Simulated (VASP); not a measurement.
Here is a VASP 6.6.1 calculation.

The input INCAR:

```
SYSTEM = CaO
ALGO     = Normal         ! electronic algorithm
DIPOL    = 0.5 0.5 0.500
EDIFF    = 1E-7           ! SCF threshold, eV
ENCUT    = 700            ! plane-wave cutoff, eV
GGA      = PE             ! functional
IDIPOL   = 3            
ISIF     = 2              ! what is computed and relaxed
ISMEAR   = 0              ! smearing method
KPAR     = 4            
LASPH    = .True.         ! aspherical terms in the spheres
LCHARG   = .True.         ! write CHGCAR
LDIPOL   = .True.       
LREAL    = .False.        ! projectors in reciprocal space
LVACPOTAV= .True.       
LVHAR    = .True.       
LWAVE    = .False.        ! write WAVECAR
NELM     = 80             ! most SCF steps
PREC     = Accurate       ! precision mode
SIGMA    = 0.03           ! smearing width, eV
```

Contents of KPOINTS:

```
k-points
0
Gamma
  8 5 1
  0 0 0
```

POSCAR

```
CaO                                     
1.0
    3.4204027700      0.0000000000      0.0000000000
    0.0000000000      4.8371800000      0.0000000000
    0.0000000000      0.0000000000     20.8407642400
  Ca              O             
     5     5
Direct
     0.0000000000000000    0.0000000000000000    0.3411146803334952
     0.5000000000000000    0.5000000000000000    0.4148682847739401
     0.0000000000000000    0.0000000000000000    0.5000024300000021
     0.5000000000000000    0.5000000000000000    0.5851365652260634
     0.0000000000000000    0.0000000000000000    0.6588853196665051
     0.0000000000000000    0.5000000000000000    0.3421008500015653
     0.5000000000000000    0.0000000000000000    0.4145756448134499
     0.0000000000000000    0.5000000000000000    0.5000024300000021
     0.5000000000000000    0.0000000000000000    0.5854292051865535
     0.0000000000000000    0.5000000000000000    0.6578991499984349
```

Potentials or basis: VASP PAW PBE potentials, release 64 (Ca_sv, O).

Command:

```console
$ cat potpaw_PBE.64/Ca_sv/POTCAR potpaw_PBE.64/O/POTCAR > POTCAR
$ mpirun -np 4 vasp_std > vasp.out
```

Question: What does it give for the ionisation potential of the upper face?

Answer: 3.51 eV.

Question: What does it give for the band gap on the k mesh?

Answer: 1.98 eV, direct.

Question: Predict the largest force.

Answer: 0.004 eV/Å.

Forces in eV/Å, atoms in the order of the input:
```
Ca   0.000  0.000  0.004
Ca   0.000  0.000  0.002
Ca   0.000  0.000  0.000
Ca   0.000  0.000 -0.002
Ca   0.000  0.000 -0.004
O    0.000  0.000 -0.001
O    0.000  0.000 -0.004
O    0.000  0.000  0.000
O    0.000  0.000  0.004
O    0.000  0.000  0.001
```

Expect the measured gap to be larger: semilocal functionals such as PBE lack the derivative discontinuity.

Run time: the VASP run behind this needed 2.2 min of wall time on 4 MPI ranks of Intel Xeon 6975P-C (Granite Rapids). The host was shared with other jobs.
